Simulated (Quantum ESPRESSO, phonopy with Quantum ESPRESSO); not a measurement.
# Grüneisen parameters and expansion of ZnSe (F-43m), part 7 of 9

Which modes of ZnSe drive its thermal expansion?

Quantum ESPRESSO 7.5; DFT PBE, scalar-relativistic, plane waves, GBRV ultrasoft pseudopotentials.

So far. Step 16 (Phonons, V/V0 0.985): No mode is imaginary beyond numerical noise along the path. The highest zone-centre mode (no LO–TO term) moved by +2.7 % for a volume change of -1.5 %. Step 16 (Phonons, V/V0 0.985): The time given is that of the 2 pw.x runs on displaced cells behind this step.

### 17. Self-consistent run, V/V0 1.03

A tight ground state at this cell gives the energy of this member; its pressure is the stress at this cutoff, which can carry an offset from the finite basis.

This step: DFT PBE, scalar-relativistic, plane waves, GBRV ultrasoft pseudopotentials (Quantum ESPRESSO 7.5).

System of this step: ZnSe. The structure is cubic, space group F-43m (No. 216). Conventional cell: a = 5.786 Å, b = 5.786 Å, c = 5.786 Å, α = 90.00°, β = 90.00°, γ = 90.00°. Nearest to Zn lie 4 Se at 2.51 Å. Nearest to Se lie 4 Zn at 2.51 Å. Farther neighbours and most contacts between anions are not listed.

File scf.in:

```
&control
   calculation = 'scf'
   prefix = 'x'
   outdir = './tmp'
   pseudo_dir = './pseudo'
   tprnfor = .true.
   tstress = .true.
/
&system
   ibrav = 0
   nat = 2
   ntyp = 2
   ecutwfc = 45.0
   ecutrho = 270.0
   occupations = 'fixed'
   nbnd = 15
/
&electrons
   conv_thr = 1.0d-12
   mixing_beta = 0.7
   electron_maxstep = 100
/
ATOMIC_SPECIES
 Zn     65.3800  Zn.upf
 Se     78.9710  Se.upf
CELL_PARAMETERS angstrom
     0.000000000    2.892901600    2.892901600
     2.892901600    0.000000000    2.892901600
     2.892901600    2.892901600    0.000000000
ATOMIC_POSITIONS crystal
 Zn     0.000000000   0.000000000   0.000000000
 Se     0.250000000   0.250000000   0.250000000
K_POINTS automatic
 8 8 8 0 0 0
```

Command:

```console
> OMP_NUM_THREADS=1 mpirun -n 8 pw.x -nk 8 -in scf.in > scf.out
```

The log of the run:

```text
[banner, memory and clock lines left out]
Program PWSCF v.7.5

     Message from routine setup:
     using ibrav=0 with symmetry is DISCOURAGED, use correct ibrav instead

     G-vector sticks info

     bravais-lattice index     =            0
     lattice parameter (alat)  =       7.7312  a.u.
     unit-cell volume          =     326.7590 (a.u.)^3
     number of atoms/cell      =            2
     number of atomic types    =            2
     number of electrons       =        26.00
[...]
atom    2 type  2   force =    -0.00000000   -0.00000000    0.00000000

     Total force =     0.000000     Total SCF correction =     0.000000

     Computing stress (Cartesian axis) and pressure

          total   stress  (Ry/bohr**3)                   (kbar)     P=      -16.31
  -0.00011090   0.00000000  -0.00000000          -16.31        0.00       -0.00
   0.00000000  -0.00011090   0.00000000            0.00      -16.31        0.00
  -0.00000000   0.00000000  -0.00011090           -0.00        0.00      -16.31

     XML data file, charge density, pseudopotentials, collected wavefunctions
[key lines of the parts left out:]
!    total energy              =    -505.25952154 Ry
convergence has been achieved in  10 iterations
```

The job ended after 7.5 s (8 MPI ranks of Arm Neoverse N1, shared host; 59 s of CPU time).

The run ends at a pressure of -1.63 GPa.

### 18. Born charges and dielectric tensor

In a polar crystal the Born charges and ε∞ give the long-range dipole term that a finite supercell misses. They are those of this k-mesh and were not tested on a denser one; where the gap is small they converge slowly, and the LO modes with them.

File ph.in:

```
phonons
&inputph
   prefix = 'x'
   outdir = './tmp'
   fildyn = 'x.dyn'
   tr2_ph = 1.0d-18
   epsil = .true.
/
0.000000000 0.000000000 0.000000000
```

scf.in is that of step 17.

Command:

```console
> OMP_NUM_THREADS=1 mpirun -n 8 ph.x -nk 8 -in ph.in > ph.out
```

The log of the run:

```text
[banner, memory and clock lines left out]
Program PHONON v.7.5

     ./tmp/x.save/

     IMPORTANT: XC functional enforced from input :
     Exchange-correlation= PBE
                           (   1   4   3   4   0   0   0)
     Any further DFT definition will be discarded
     Please, verify this is what you really want

     G-vector sticks info

     Reading collected, re-writing distributed wavefunctions in ./tmp/

     Number and degeneracy of irreps per q-point
       N         xq(1)         xq(2)         xq(3)   N irreps
[...]
freq (    1) =       0.098673 [THz] =       3.291373 [cm-1]
     freq (    2) =       0.098673 [THz] =       3.291373 [cm-1]
     freq (    3) =       0.098673 [THz] =       3.291373 [cm-1]
     freq (    4) =       5.573397 [THz] =     185.908525 [cm-1]
     freq (    5) =       5.573397 [THz] =     185.908525 [cm-1]
     freq (    6) =       5.573397 [THz] =     185.908525 [cm-1]
 **************************************************************************

     Mode symmetry, T_d (-43m)  point group:

     freq (   1-   3) =          3.3  [cm-1]   --> T_2  G_15 P_4   I+R
     freq (   4-   6) =        185.9  [cm-1]   --> T_2  G_15 P_4   I+R
```

Wall time 3.2 min (8 MPI ranks).

The Born charges sum to zero within 0.049 e; the rest is removed before use. Acoustic frequencies in this log differ from zero by the error of the sum rule, which ph.x does not impose.

### 19. Forces on a displaced cell

One atom (for the harmonic constants) or a pair of atoms (for the cubic ones) is moved by a few hundredths of an ångström; the forces on all atoms give a column of force constants. The threshold is tight because the forces are small.

System of this step: ZnSe. Symmetry: Cm, No. 8, monoclinic system. The conventional cell has a = 14.172 Å, b = 8.182 Å, c = 8.182 Å, α = 90.00°, β = 125.26°, γ = 90.00°. Zn has 4 Se at 2.49 to 2.52 Å nearest. Nearest to Zn lie 4 Se at 2.51 Å. Nearest to Zn lie 4 Se at 2.51 Å. Farther neighbours and most contacts between anions are not listed.

File disp-00001.in:

```
&control
   calculation = 'scf'
   prefix = 'x'
   outdir = './tmp'
   pseudo_dir = './pseudo'
   tprnfor = .true.
   disk_io = 'none'
/
&system
   ibrav = 0
   nat = 16
   ntyp = 2
   ecutwfc = 45.0
   ecutrho = 270.0
   occupations = 'fixed'
   nbnd = 106
/
&electrons
   conv_thr = 1.0d-11
   mixing_beta = 0.7
   electron_maxstep = 100
/
ATOMIC_SPECIES
 Zn     65.3800  Zn.upf
 Se     78.9710  Se.upf
CELL_PARAMETERS angstrom
     0.000000000    5.785803200    5.785803200
     5.785803200    0.000000000    5.785803200
     5.785803200    5.785803200    0.000000000
ATOMIC_POSITIONS crystal
 Zn     0.002444282   0.000000000   0.000000000
 Zn     0.500000000   0.000000000   0.000000000
 Zn     0.000000000   0.500000000   0.000000000
 Zn     0.500000000   0.500000000   0.000000000
 Zn     0.000000000   0.000000000   0.500000000
 Zn     0.500000000   0.000000000   0.500000000
 Zn     0.000000000   0.500000000   0.500000000
 Zn     0.500000000   0.500000000   0.500000000
 Se     0.125000000   0.125000000   0.125000000
 Se     0.625000000   0.125000000   0.125000000
 Se     0.125000000   0.625000000   0.125000000
 Se     0.625000000   0.625000000   0.125000000
 Se     0.125000000   0.125000000   0.625000000
 Se     0.625000000   0.125000000   0.625000000
 Se     0.125000000   0.625000000   0.625000000
 Se     0.625000000   0.625000000   0.625000000
K_POINTS automatic
 3 3 3 0 0 0
```

Command:

```console
> OMP_NUM_THREADS=1 mpirun -n 4 pw.x -nk 4 -in disp-00001.in > disp-00001.out
```

The log of the run:

```text
[banner, memory and clock lines left out]
Program PWSCF v.7.5

     Message from routine setup:
     using ibrav=0 with symmetry is DISCOURAGED, use correct ibrav instead

     G-vector sticks info

     bravais-lattice index     =            0
     lattice parameter (alat)  =      15.4624  a.u.
     unit-cell volume          =    2614.0721 (a.u.)^3
     number of atoms/cell      =           16
     number of atomic types    =            2
     number of electrons       =       208.00
[...]
atom    1 type  1   force =    -0.00012908   -0.00283858   -0.00283858
     atom    2 type  1   force =     0.00000560    0.00053960    0.00053960
     atom    3 type  1   force =     0.00027964   -0.00037776    0.00026047
[...]
atom   15 type  2   force =    -0.00002247    0.00000538    0.00000538
     atom   16 type  2   force =     0.00002223    0.00000585    0.00000585

     Total force =     0.005025     Total SCF correction =     0.000001
     Message from routine punch:
     Nothing written, as per user request (disk_io='none')
[key lines of the parts left out:]
!    total energy              =   -4042.07328162 Ry
convergence has been achieved in  15 iterations
```

Wall time 7.7 min (4 MPI ranks).

### 20. Phonons, V/V0 1.03

This step: DFT PBE, scalar-relativistic, plane waves, GBRV ultrasoft pseudopotentials (phonopy with Quantum ESPRESSO 4.10.0 / 7.5).

Elapsed: 8.1 min, on 8 threads; 63 min of CPU time.

Phonopy, LO-TO term from ph.x's tensors. Phonon branches along the path, in cm⁻¹:

| point | branch 1 | branch 2 | branch 3 | branch 4 | branch 5 | branch 6 |
| --- | --- | --- | --- | --- | --- | --- |
| Γ | 0 | 0 | 0 | 186 | 186 | 224 |
| halfway | 52 | 52 | 108 | 185 | 185 | 215 |
| X | 70 | 70 | 177 | 186 | 187 | 187 |
| halfway | 69 | 82 | 172 | 178 | 187 | 194 |
| U | 67 | 103 | 159 | 174 | 186 | 199 |
| jump to K | 67 | 103 | 159 | 174 | 186 | 199 |
| halfway | 45 | 74 | 108 | 186 | 190 | 207 |
| Γ | 0 | 0 | 0 | 186 | 186 | 224 |
| halfway | 40 | 40 | 105 | 186 | 186 | 214 |
| L | 55 | 55 | 163 | 185 | 185 | 192 |
| halfway | 64 | 93 | 152 | 179 | 187 | 197 |
| W | 80 | 104 | 158 | 166 | 192 | 197 |
| halfway | 75 | 86 | 171 | 171 | 190 | 195 |
| X | 70 | 70 | 177 | 186 | 187 | 187 |

The phonon branches as a text plot (rows in cm⁻¹):

```
    220 |*******                 ***********
    210 |       **              *           ***
    201 |         *      *******               *      *******
    192 |          ******     ***               ****** **********
    182 |**********************************************        **
    173 |            *******                           ***   ****
    164 |          **    **                      ****     ***
    154 |         *                             *    *******
    145 |                  *                   *
    136 |                   **
    126 |       **            **             **
    117 |
    108 |     **          ****  *           *           ***
     98 |                *                             *   **
     89 |               *     ** **                   *      *
     79 |    *         *                   *         *   ******
     70 |         *********     *                   *  **     ***
     61 |  **   **         ***     **             *****
     51 |     **              ** **      **    *****
     42 |    *                  *           ***
     33 | ***                    *****  *  *
     23 |                          **    **
     14 | *                          *  *
      5 |*                            **
         Γ           X  U|K            Γ         L        W     X
```

No mode is imaginary beyond numerical noise along the path. The highest zone-centre mode (no LO–TO term) moved by -5.1 % for a volume change of +3.0 %.

The time given is that of the 2 pw.x runs on displaced cells behind this step.

### 21. Self-consistent run, V/V0 0.97

A tight ground state at this cell gives the energy of this member; its pressure is the stress at this cutoff, which can carry an offset from the finite basis.

This step: DFT PBE, scalar-relativistic, plane waves, GBRV ultrasoft pseudopotentials (Quantum ESPRESSO 7.5).

System of this step: ZnSe. The structure is cubic, space group F-43m (No. 216). Conventional cell: a = 5.671 Å, b = 5.671 Å, c = 5.671 Å, α = 90.00°, β = 90.00°, γ = 90.00°. Zn has 4 Se at 2.46 Å nearest. Se has 4 Zn at 2.46 Å nearest. Farther neighbours and most contacts between anions are not listed.

scf.in, as its differences from that of step 18:

```diff
@@ -26,5 +26,5 @@
 CELL_PARAMETERS angstrom
-     0.000000000    2.892901600    2.892901600
-     2.892901600    0.000000000    2.892901600
-     2.892901600    2.892901600    0.000000000
+     0.000000000    2.835601287    2.835601287
+     2.835601287    0.000000000    2.835601287
+     2.835601287    2.835601287    0.000000000
 ATOMIC_POSITIONS crystal
```

Command:

```console
> OMP_NUM_THREADS=1 mpirun -n 8 pw.x -nk 8 -in scf.in > scf.out
```

The log of the run:

```text
[banner, memory and clock lines left out]
Program PWSCF v.7.5

     Message from routine setup:
     using ibrav=0 with symmetry is DISCOURAGED, use correct ibrav instead

     G-vector sticks info

     bravais-lattice index     =            0
     lattice parameter (alat)  =       7.5781  a.u.
     unit-cell volume          =     307.7245 (a.u.)^3
     number of atoms/cell      =            2
     number of atomic types    =            2
     number of electrons       =        26.00
[...]
atom    2 type  2   force =     0.00000000    0.00000000    0.00000000

     Total force =     0.000000     Total SCF correction =     0.000000

     Computing stress (Cartesian axis) and pressure

          total   stress  (Ry/bohr**3)                   (kbar)     P=       18.21
   0.00012378   0.00000000   0.00000000           18.21        0.00        0.00
   0.00000000   0.00012378  -0.00000000            0.00       18.21       -0.00
   0.00000000  -0.00000000   0.00012378            0.00       -0.00       18.21

     XML data file, charge density, pseudopotentials, collected wavefunctions
[key lines of the parts left out:]
!    total energy              =    -505.25917130 Ry
convergence has been achieved in  10 iterations
```

Elapsed: 7.4 s, on 8 MPI ranks.

The run ends at a pressure of 1.82 GPa.

### 22. Zone-centre response

In a polar crystal the Born charges and ε∞ give the long-range dipole term that a finite supercell misses. They are those of this k-mesh and were not tested on a denser one; where the gap is small they converge slowly, and the LO modes with them.

ph.in is that of step 18.

scf.in is that of step 21.

Command:

```console
> OMP_NUM_THREADS=1 mpirun -n 8 ph.x -nk 8 -in ph.in > ph.out
```

The log of the run:

```text
[banner, memory and clock lines left out]
Program PHONON v.7.5

     ./tmp/x.save/

     IMPORTANT: XC functional enforced from input :
     Exchange-correlation= PBE
                           (   1   4   3   4   0   0   0)
     Any further DFT definition will be discarded
     Please, verify this is what you really want

     G-vector sticks info

     Reading collected, re-writing distributed wavefunctions in ./tmp/

     Number and degeneracy of irreps per q-point
       N         xq(1)         xq(2)         xq(3)   N irreps
[...]
freq (    1) =      -0.020426 [THz] =      -0.681343 [cm-1]
     freq (    2) =      -0.020426 [THz] =      -0.681343 [cm-1]
     freq (    3) =      -0.020426 [THz] =      -0.681343 [cm-1]
     freq (    4) =       6.188951 [THz] =     206.441177 [cm-1]
     freq (    5) =       6.188951 [THz] =     206.441177 [cm-1]
     freq (    6) =       6.188951 [THz] =     206.441177 [cm-1]
 **************************************************************************

     Mode symmetry, T_d (-43m)  point group:

     freq (   1-   3) =         -0.7  [cm-1]   --> T_2  G_15 P_4   I+R
     freq (   4-   6) =        206.4  [cm-1]   --> T_2  G_15 P_4   I+R
```

The job ended after 3 min (8 MPI ranks; 24 min of CPU time).

ε∞:

```
7.95 0.00 0.00
0.00 7.95 0.00
0.00 0.00 7.95
```

The Born charges sum to zero within 0.045 e; the rest is removed before use. Acoustic frequencies in this log differ from zero by the error of the sum rule, which ph.x does not impose.

### 23. Forces on a displaced cell

One atom (for the harmonic constants) or a pair of atoms (for the cubic ones) is moved by a few hundredths of an ångström; the forces on all atoms give a column of force constants. The threshold is tight because the forces are small.

System of this step: ZnSe. The structure is monoclinic, space group Cm (No. 8). Conventional cell: a = 13.892 Å, b = 8.020 Å, c = 8.020 Å, α = 90.00°, β = 125.26°, γ = 90.00°. Nearest to Zn lie 4 Se at 2.44 to 2.47 Å. Zn has 4 Se at 2.46 Å nearest. Nearest to Zn lie 4 Se at 2.46 Å. Zn has 4 Se at 2.46 Å nearest. Farther neighbours and most contacts between anions are not listed.

disp-00001.in, as its differences from that of step 19:

```diff
@@ -26,7 +26,7 @@
 CELL_PARAMETERS angstrom
-     0.000000000    5.785803200    5.785803200
-     5.785803200    0.000000000    5.785803200
-     5.785803200    5.785803200    0.000000000
+     0.000000000    5.671202575    5.671202575
+     5.671202575    0.000000000    5.671202575
+     5.671202575    5.671202575    0.000000000
 ATOMIC_POSITIONS crystal
- Zn     0.002444282   0.000000000   0.000000000
+ Zn     0.002493675   0.000000000   0.000000000
  Zn     0.500000000   0.000000000   0.000000000
```

Command:

```console
> OMP_NUM_THREADS=1 mpirun -n 4 pw.x -nk 4 -in disp-00001.in > disp-00001.out
```

The log of the run:

```text
[banner, memory and clock lines left out]
Program PWSCF v.7.5

     Message from routine setup:
     using ibrav=0 with symmetry is DISCOURAGED, use correct ibrav instead

     G-vector sticks info

     bravais-lattice index     =            0
     lattice parameter (alat)  =      15.1562  a.u.
     unit-cell volume          =    2461.7961 (a.u.)^3
     number of atoms/cell      =           16
     number of atomic types    =            2
     number of electrons       =       208.00
[...]
atom    1 type  1   force =    -0.00016116   -0.00346852   -0.00346852
     atom    2 type  1   force =     0.00000397    0.00055187    0.00055187
     atom    3 type  1   force =     0.00028315   -0.00037332    0.00027027
[...]
atom   15 type  2   force =    -0.00002636    0.00000419    0.00000419
     atom   16 type  2   force =     0.00002564    0.00000448    0.00000448

     Total force =     0.006233     Total SCF correction =     0.000007
     Message from routine punch:
     Nothing written, as per user request (disk_io='none')
[key lines of the parts left out:]
!    total energy              =   -4042.07021469 Ry
convergence has been achieved in  13 iterations
```

Run time: 6.7 min. Hardware: 4 MPI ranks.

### 24. Lattice dynamics at this volume, V/V0 0.97

This step: DFT PBE, scalar-relativistic, plane waves, GBRV ultrasoft pseudopotentials (phonopy with Quantum ESPRESSO 4.10.0 / 7.5).

Run time: 6.7 min. Hardware: 8 threads.

No mode is imaginary beyond numerical noise along the path. The highest zone-centre mode (no LO–TO term) moved by +5.4 % for a volume change of -3.0 %.

The time given is that of the 2 pw.x runs on displaced cells behind this step.

### 25. Self-consistent run, V/V0 1.045

A tight ground state at this cell gives the energy of this member; its pressure is the stress at this cutoff, which can carry an offset from the finite basis.

This step: DFT PBE, scalar-relativistic, plane waves, GBRV ultrasoft pseudopotentials (Quantum ESPRESSO 7.5).

System of this step: ZnSe. The structure is cubic, space group F-43m (No. 216). Conventional cell: a = 5.814 Å, b = 5.814 Å, c = 5.814 Å, α = 90.00°, β = 90.00°, γ = 90.00°. Zn has 4 Se at 2.52 Å nearest. Nearest to Se lie 4 Zn at 2.52 Å. Farther neighbours and most contacts between anions are not listed.

scf.in, as its differences from that of step 22:

```diff
@@ -26,5 +26,5 @@
 CELL_PARAMETERS angstrom
-     0.000000000    2.835601287    2.835601287
-     2.835601287    0.000000000    2.835601287
-     2.835601287    2.835601287    0.000000000
+     0.000000000    2.906877187    2.906877187
+     2.906877187    0.000000000    2.906877187
+     2.906877187    2.906877187    0.000000000
 ATOMIC_POSITIONS crystal
```

Command:

```console
> OMP_NUM_THREADS=1 mpirun -n 8 pw.x -nk 8 -in scf.in > scf.out
```

The log of the run:

```text
[banner, memory and clock lines left out]
Program PWSCF v.7.5

     Message from routine setup:
     using ibrav=0 with symmetry is DISCOURAGED, use correct ibrav instead

     G-vector sticks info

     bravais-lattice index     =            0
     lattice parameter (alat)  =       7.7686  a.u.
     unit-cell volume          =     331.5176 (a.u.)^3
     number of atoms/cell      =            2
     number of atomic types    =            2
     number of electrons       =        26.00
[...]
atom    2 type  2   force =    -0.00000000   -0.00000000    0.00000000

     Total force =     0.000000     Total SCF correction =     0.000000

     Computing stress (Cartesian axis) and pressure

          total   stress  (Ry/bohr**3)                   (kbar)     P=      -23.33
  -0.00015857   0.00000000   0.00000000          -23.33        0.00        0.00
   0.00000000  -0.00015857   0.00000000            0.00      -23.33        0.00
   0.00000000   0.00000000  -0.00015857            0.00        0.00      -23.33

     XML data file, charge density, pseudopotentials, collected wavefunctions
[key lines of the parts left out:]
!    total energy              =    -505.25896577 Ry
convergence has been achieved in  11 iterations
```

Wall time 8.1 s (8 MPI ranks); 64 s of CPU time.

The run ends at a pressure of -2.33 GPa.

[end of part 7 of 9]

[Logs are printed without paths, hosts, clocks, repeated set-up lines and the standing remarks that a program may print on its own settings, such as how far it seeks lower states.]

[Hosts, paths, dates, database ids (printed as entryN), source tags and the programs' standing remarks are cut or masked in the printed files.]

[A step with changed settings may run another functional than the one named; its input shows which.]

[Of the runs on displaced cells, only some may be shown.]
